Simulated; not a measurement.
The calculation used an electronic-structure code, DFT PBE, scalar-relativistic, plane waves, PAW. All cells share a 420 eV cutoff and Γ-centred k meshes spaced at most about 0.3 Å⁻¹ (about 0.25 or finer for metals, 2π included). No spin polarisation.

All energies are static (0 K, no zero-point motion).

Two forms of Ir2Ru3 were relaxed alike.

A.

```
Ru Ir
1.0
     1.35512    0.78238   11.07641
    -1.35512    0.78238   11.07641
     0.00000   -1.56475   11.07641
Ru Ir
3 2
Direct
  0.89919 0.89919 0.89919
  0.50000 0.50000 0.50000
  0.10081 0.10081 0.10081
  0.29893 0.29893 0.29893
  0.70107 0.70107 0.70107
```

B.

```
Ru Ir
1.0
     1.35466    0.78211   11.07379
    -1.35466    0.78211   11.07379
     0.00000   -1.56422   11.07379
Ru Ir
3 2
Direct
  0.19903 0.19903 0.19903
  0.80097 0.80097 0.80097
  0.00000 0.00000 0.00000
  0.39991 0.39991 0.39991
  0.60009 0.60009 0.60009
```

Question: Which placement of the atoms is lower in energy, and by how much?

Answer: B is lower, by 25 meV/atom. The two share one framework of sites and differ in which element sits where. A has Ru and Ir ordered on fcc sites, space group R-3m (No. 166), 14.1 Å³/atom and no gap on its mesh; B has Ru and Ir ordered on fcc sites, space group R-3m (No. 166), 14.1 Å³/atom and no gap. Counting all near atoms (those within 1.25 times the shortest distance at each site), A and B both have Ru 12, Ir 12. Both come from invented guesses. The lowest form computed isn't among them: it has Ru and Ir ordered on hcp sites, space group P6_3/mmc (No. 194), 14.1 Å³/atom and lies 45 meV/atom below the best shown.

For metals, differences of a few meV/atom aren't resolved. Spin–orbit coupling, which can matter for Ir, is left out.
